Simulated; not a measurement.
Cu Kα1 powder pattern (kinematic, no thermal factors).
```csv
2θ (°),relative intensity
16.46,2
17.84,8
24.37,2
29.55,100
33.27,27
36.14,10
39.95,1
41.66,1
43.48,3
47.76,17
49.93,28
51.38,2
57.17,30
60.98,10
61.33,9
66.22,2
66.55,1
69.85,5
76.68,1
77.62,6
79.60,5
80.94,9
81.25,4
81.46,1
86.19,3
```

The pattern is computed from a structure relaxed with DFT PBE, scalar-relativistic, plane waves, PAW. No spin polarisation. Its elements are Ge, O, Sn.

Give the structure.

Sn3GeO4.
Space group P4mm (No. 99). a = 5.382 Å, b = 5.382 Å, c = 4.967 Å, α = 90.00°, β = 90.00°, γ = 90.00°
| atom | site | symmetry | x | y | z |
| --- | --- | --- | --- | --- | --- |
| Sn | 1a | 4mm | 0.0000 | 0.0000 | 0.2432 |
| Sn | 2c | 2mm. | 0.0000 | 0.5000 | 0.7669 |
| Ge | 1b | 4mm | 0.5000 | 0.5000 | 0.2014 |
| O | 4d | ..m | 0.7453 | 0.2547 | 0.0054 |

A pattern alone doesn't exclude other cells with like lines; this is the one computed.

The cell was found from a structure generator's guess, not taken from experiment. No dispersion correction is applied, so the spacing between layers, chains or molecules is poorly fixed.

Wall times with 8 atoms in the input, where recorded: PBE cell relaxation, 5.2 min; PBE single point, 7.1 min. They ran on one thread of Intel Xeon at 2.5 GHz (Skylake/Cascade Lake). This isn't a like-for-like benchmark. The hosts were shared, and the program was a development build.
